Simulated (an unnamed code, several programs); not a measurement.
An ordered 8-atom cell of ZnCd3Te4 on the zincblende lattice (I-42m), relaxed with PBE in the unnamed code (plane waves, PAW): it is tetragonal, I-42m (No. 121); conventional cell a = 6.509 Å, c = 13.002 Å, 34.43 Å³ an atom. Zn has 4 Te at 2.69 Å; Te has 1 Zn at 2.69 Å and 3 Cd at 2.86–2.87 Å; Cd has 4 Te at 2.86 Å; Cd has 4 Te at 2.87 Å. The cell was then scaled with its shape and fractional coordinates held, which makes it stiffer than a relaxed compression. All values are calculated for a non-magnetic cell, which may be hypothetical.

```tsv
V (Å³/atom)	E (meV/atom)
32.365	15.88
33.398	3.69
34.431	0.00
36.497	12.99
```

**Question.** Pass a cubic E = c₀ + c₁u + c₂u² + c₃u³, with u = V − 34.173 Å³, through these points.

**Answer.** c₀ = 0.20, c₁ = -1.655, c₂ = 3.532, c₃ = -0.1939 (meV and Å³).

**Question.** Where is the minimum, and what bulk modulus follows?

**Answer.** dE/du = 0 at u = +0.239, so V₀ = 34.41 Å³. B = V₀ d²E/dV² = 34.41 × (2c₂ + 6c₃u) = 34.41 × 6.786 = 234 meV/Å³, and 1 meV/Å³ is 0.16022 GPa: 37 GPa. A third-order Birch-Murnaghan fit to all five points gives 34.42 Å³ and 37 GPa.

**Question.** Predict the energy and the pressure at the withheld volume, 35.464 Å³.

**Answer.** With u = +1.291: E ≈ 3.53 meV and P = −dE/dV ≈ -1.04 GPa. The run gives 3.49 meV and, from its stress, -1.03 GPa.

Cost: 5 of the runs behind this (PBE single point; inputs of 8 atoms) took 13 to 14 s of wall time each (median 14 s), on 2 threads of Arm Neoverse V1. Launch command: `dft run input.yaml --threads 2 --pin off --max-ram 3686MiB --backend cpu --events-out ev --progress --plain --runs-dir out`. The hosts were shared, so the times are rough. The unnamed code was a development build.
